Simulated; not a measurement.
All numbers below come from DFT PBE, scalar-relativistic, plane waves, PAW. Settings: cutoff 420 eV, Γ-centred meshes spaced at most about 0.3 Å⁻¹, and about 0.25 Å⁻¹ or finer for metals (2π included), Gaussian smearing. No spin polarisation.

These are static total energies at zero pressure.

Question: Order these relaxed structures of Ti₃Te₃Mo₂ by energy, lowest first, with the energy over the lowest of them.
A. Space group Pmmm (No. 47), orthorhombic, a = 4.594 Å, b = 4.700 Å, c = 6.819 Å. Ti on a site of symmetry mm2 has 6 Te at 2.79–2.93 Å, 2 Ti at 2.97 Å, 1 Ti at 3.18 Å, 4 Mo at 3.29 Å and 1 Ti at 3.63 Å; around Ti on a site of symmetry mmm lie 4 Mo at 2.82 Å, 4 Ti at 2.97 Å and 6 Te at 3.29–3.41 Å; Te on its first site is surrounded by 4 Ti at 2.84 Å, 4 Mo at 2.90 Å, 4 Te at 3.29 Å and 2 Ti at 3.41 Å; Mo is surrounded by 2 Ti at 2.82 Å, 6 Te at 2.86–2.94 Å, 1 Mo at 3.27 Å, 4 Ti at 3.29 Å and 1 Mo at 3.55 Å; 2 more sites not described.
B. Space group R32 (No. 155), trigonal, a = 7.254 Å, c = 9.961 Å. Ti has 2 Te at 2.68 Å, 2 Mo at 2.83 Å, 2 Te at 3.02 Å, 2 Ti at 3.15 Å, 2 Mo at 3.28 Å, 2 Te at 3.30 Å and 2 Ti at 3.48 Å; Te is surrounded by 2 Ti at 2.68 Å, 2 Mo at 2.82 Å, 2 Ti at 3.02 Å, 2 Mo at 3.06 Å and 2 Ti at 3.30 Å; around Mo lie 3 Te at 2.82 Å, 3 Ti at 2.83 Å, 3 Te at 3.06 Å and 3 Ti at 3.28 Å.

Answer: B (0 meV/atom), A (24 meV/atom). Counting Te atoms around Mo and Ti (those within 1.25 times the shortest such distance or 1.15 times the sum of covalent radii, 1.27 where that leaves under three; a plus sign parts nearer from farther groups): B has Ti 2+2+2, Mo 6; A has Ti 6, Mo 6. Both come from invented guesses. The lowest form computed isn't among them: it has space group P-62m (No. 189), 20.9 Å³/atom and lies 85 meV/atom below the best shown.

The k mesh leaves some 4 meV/atom of noise in the energy of each metallic cell. Spin–orbit coupling, which can matter for Te, is left out. Cells relaxed within their symmetry can be saddle points. Some types were kept out of the candidates beforehand, so the set may lack a known form.
